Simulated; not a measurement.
A relaxed cell of CoSi6Ru5 is given with its symmetry left out. The cell was found from a structure generator's guess, not taken from experiment.

Level of theory: DFT PBE, scalar-relativistic, plane waves, PAW. Cutoff 420 eV, Γ-centred mesh, Gaussian smearing, no spin polarisation.

```
Co Si Ru
1.0
     2.92695    0.00000    0.00000
     0.00000    2.92695    0.00000
     0.00000    0.00000   17.30666
Co Si Ru
1 6 5
Cartesian
  0.0000 0.0000 8.6533
  1.4635 1.4635 12.8980
  1.4635 1.4635 15.8356
  1.4635 1.4635 1.4710
  1.4635 1.4635 4.4087
  1.4635 1.4635 7.3535
  1.4635 1.4635 9.9532
  0.0000 0.0000 11.4193
  0.0000 0.0000 14.3658
  0.0000 0.0000 0.0000
  0.0000 0.0000 2.9409
  0.0000 0.0000 5.8874
```

The zero of energy is the elements' standard structures at the same level; no fitted shifts are applied.

(1) What space group does it have?

(2) How far does it lie from the elements in energy?

(3) Is it a metal?

Results:

(1) P4/mmm (No. 123). Conventional cell: a = 2.927 Å, c = 17.307 Å. Co is surrounded by 8 Si at 2.44 Å, 2 Ru at 2.77 Å and 4 Co at 2.93 Å; Si on its first site has 8 Ru at 2.54 Å and 6 Si at 2.93–2.94 Å; Si on its second site has 8 Ru at 2.54 Å and 6 Si at 2.93–2.94 Å; Ru on a site of symmetry 4mm is surrounded by 8 Si at 2.54 Å, 1 Co at 2.77 Å and 5 Ru at 2.93–2.95 Å; 3 more sites not described.

(2) −0.58 eV/atom. A negative formation energy is needed for stability but isn't enough: competing phases decide.

(3) Yes, bands cross the Fermi level on the 12×12×4 mesh.

The last run used a 12×12×4 mesh (in the run's order of axes) for its 12-atom cell and Gaussian smearing of 0.10 eV. Trial moments died out on the coarse mesh, so the last step has no spin; another magnetic start might hold. A later test with randomly moved atoms came back to the same energy, though modes that don't fit the test's cell weren't probed.

Wall-clock times with 12 atoms in the input, where recorded: PBE single point, 8.2 s; PBE cell relaxation (2 runs), 53 to 91 s each. They ran on 4 threads of Arm Neoverse V1. Launch command: `dft run input.yaml --threads 4 --pin off --max-ram 8192MiB --backend cpu --events-out ev --progress --plain --runs-dir out`. The times give a sense of scale, and aren't a controlled comparison. The hosts were shared, so the times are rough. The program was a development build.
